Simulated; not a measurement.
**Is this GaN structure a true minimum?**

The cell was found from a structure generator's guess, not taken from experiment.

The calculation used an electronic-structure code, DFT PBE, scalar-relativistic, plane waves, PAW. Plane waves to 420 eV, a k mesh through Γ of 6×6×8 on the computed 8-atom cell and Gaussian smearing (0.02 eV); no spin polarisation.

The cell below (8 atoms, space group P4_2/mnm (No. 136)) is relaxed within its symmetry.

```
Ga N
1.0
     5.53494    0.00000    0.00000
     0.00000    5.53494    0.00000
     0.00000    0.00000    3.21414
Ga N
4 4
Cartesian
  3.7604 3.7604 0.0000
  0.9930 4.5420 1.6071
  4.5420 0.9930 1.6071
  1.7745 1.7745 0.0000
  4.5265 4.5265 1.6071
  1.0085 1.0085 1.6071
  3.7759 1.7590 0.0000
  1.7590 3.7759 0.0000
```

For the test it was strained at random (σ = 1.5 % a component), the atoms were moved at random (σ = 0.15 Å), and all was relaxed again on a coarse 4×4×4 mesh (in the run’s order of axes) with 0.10 eV smearing, with no symmetry imposed.

**Question.** What happens?

**Answer.** It returns, within 1 meV/atom of the unmoved cell on that mesh and with the same symmetry when read at 0.1 Å. No instability shows in this cell; modes of other wave vectors, which need another repeat, aren't tested.

Wall-clock times with 8 atoms in the input, where recorded: PBE single point, 1.3 s; PBE cell relaxation (2 runs), 7.7 to 35 s each. They ran on 4 threads of Arm Neoverse V1. Launch command: `dft run input.yaml --threads 4 --pin off --max-ram 8192MiB --backend cpu --events-out ev --progress --plain --runs-dir out`. This isn't a like-for-like benchmark. The hosts were shared, and the program was a development build.
